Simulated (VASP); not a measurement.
Runs of VASP 6.6.1 on IrSe2. The structure is cubic, space group Fm-3m (No. 225). The conventional cell has a = 6.244 Å, b = 6.244 Å, c = 6.244 Å, α = 90.00°, β = 90.00°, γ = 90.00°. Ir (site symmetry m-3m) has 8 Se at 2.70 Å as nearest neighbours. Se (site symmetry -43m) has 4 Ir at 2.70 Å as nearest neighbours. The cell comes from a database or a generator and needn't be the stable form of this composition.

| spin | U | fixed moment (μB) | gap on the mesh (eV) | pressure (GPa) | moment (μB) |
| --- | --- | --- | --- | --- | --- |
| collinear, random start | Ir d U = 4 eV | - | none | -7.4 | 0.49 |
| collinear, ferromagnetic start | Ir d U = 4 eV | - | none | -7.4 | 0.49 |
| collinear, ferromagnetic start | Ir d U = 7 eV | - | none | (a) | 1.19 |
| off | Ir d U = 4 eV | - | none | -8.2 | - |
| collinear, zero start | Ir d U = 4 eV | - | none | -8.2 | 0.00 |
| collinear, ferromagnetic start | Ir d U = 4 eV | 0 | - | -8.2 | 0.00 |

Alike in all rows: task single point; level r2SCAN+U; potentials or basis VASP PAW PBE potentials, release 64 (Ir, Se); cell as given; k mesh 5 × 5 × 5; cutoff (eV) 520; smearing gaussian 0.05 eV.

**Question.** Estimate the missing entries.

**Answer.** (a) 1.2.

Caveats: the PAW data sets were made with another functional, which shifts forces and pressure a little; U without spin polarisation on a metal has little footing (some runs); the total moment is fixed, so each spin has its own Fermi level (some runs).

A k mesh can miss the band edges, and the runs leave out spin-orbit coupling on Ir, Se.

A gap of «none» marks a metal or a gap under the smearing width.

Timing: 6 timed runs behind this (r2SCAN+U single point; inputs of 3 atoms) took 2.3 to 24 min of wall time each (median 6 min), on one MPI rank of AMD EPYC 7571. Launch command: `mpirun -np 1 vasp_std > vasp.out`. The hosts were shared with other jobs, which can slow a run.
